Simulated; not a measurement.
Theory: DFT PBE, scalar-relativistic, plane waves, PAW. All cells share a 420 eV cutoff and Γ-centred k meshes spaced at most about 0.3 Å⁻¹ (2π included). No spin polarisation.

Temperature and zero-point effects are left out.

Question: Which of these relaxed structures of ScAl₃N₄ is the lowest in energy?
A.

Space group I4/mmm (No. 139). a = 4.254 Å, b = 4.254 Å, c = 8.258 Å, α = 90.00°, β = 90.00°, γ = 90.00°
```tsv
atom	site	symmetry	x	y	z
Sc	2a	4/mmm	0.0000	0.0000	0.0000
Al	2b	4/mmm	0.5000	0.5000	0.0000
Al	4d	-4m2	0.0000	0.5000	0.2500
N	4e	4mm	0.5000	0.5000	0.2376
N	4c	mmm.	0.0000	0.5000	0.0000
```

B.

Space group P4/mmm (No. 123). a = 2.995 Å, b = 2.995 Å, c = 8.329 Å, α = 90.00°, β = 90.00°, γ = 90.00°
```csv
atom,site,symmetry,x,y,z
Sc,1b,4/mmm,0.0000,0.0000,0.5000
Al,1a,4/mmm,0.0000,0.0000,0.0000
Al,2h,4mm,0.5000,0.5000,0.7611
N,2g,4mm,0.0000,0.0000,0.7640
N,1d,4/mmm,0.5000,0.5000,0.5000
N,1c,4/mmm,0.5000,0.5000,0.0000
```

C.

Space group P-43m (No. 215). a = 4.529 Å, b = 4.529 Å, c = 4.529 Å, α = 90.00°, β = 90.00°, γ = 90.00°
```tsv
atom	site	symmetry	x	y	z
Sc	1b	-43m	0.5000	0.5000	0.5000
Al	3d	-42.m	0.5000	0.0000	0.0000
N	4e	.3m	0.7627	0.2373	0.7627
```

D.

Space group Pm-3m (No. 221). a = 4.216 Å, b = 4.216 Å, c = 4.216 Å, α = 90.00°, β = 90.00°, γ = 90.00°
```
atom  site  symmetry       x       y       z
  Sc    1a      m-3m  0.0000  0.0000  0.0000
  Al    3c    4/mm.m  0.5000  0.0000  0.5000
   N    3d    4/mm.m  0.0000  0.5000  0.0000
   N    1b      m-3m  0.5000  0.5000  0.5000
```

Answer: C. The next of these, B, lies 59 meV/atom higher. Counting N atoms around Al and Sc (those within 1.25 times the shortest such distance or 1.15 times the sum of covalent radii): C has Sc 4, Al 4; B has Sc 6, Al 6; A has Sc 6, Al 6; D has Sc 6, Al 6. All come from invented guesses. The lowest form computed isn't among them: it has Sc and Al ordered on zinc blende sites, space group P-4m2 (No. 115), 11.6 Å³/atom and lies 19 meV/atom below the best shown.

Cells relaxed within their symmetry can be saddle points. Some types were kept out of the candidates beforehand, so the set may lack a known form.
